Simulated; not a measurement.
## Ru, simple cubic: geometry optimisation

The calculation used DFT, PBEsol, plane waves (420 eV) with PAW, scalar-relativistic. (PAW data from PBE, frozen cores regenerated.)

k-point mesh 13×13×13, Fermi-Dirac smearing 0.1 eV, no spin polarisation. Cell and atoms relax.

Starting structure:

```cif
data_structure
_symmetry_space_group_name_H-M 'P 1'
_symmetry_Int_Tables_number 1
_cell_length_a 2.4463
_cell_length_b 2.4463
_cell_length_c 2.4463
_cell_angle_alpha 90.000
_cell_angle_beta 90.000
_cell_angle_gamma 90.000
_cell_volume 14.64
loop_
_atom_site_label
_atom_site_type_symbol
_atom_site_fract_x
_atom_site_fract_y
_atom_site_fract_z
_atom_site_occupancy
Ru1 Ru 0.00000 0.00000 0.00000 1
```

Question: The pressure at the start is 11.5 GPa. By how much does the volume change?

Answer: From 14.64 to 15.27 Å³ per atom, 4.3 %. The final cell has a = 2.481 Å.

Question: How much energy does the relaxation gain?

Answer: 21.8 meV per atom.

Time and hardware: the PBEsol relaxation behind this needed 3.2 s on 2 threads of Arm Neoverse V1. The host was shared with other jobs. The program was a development build.
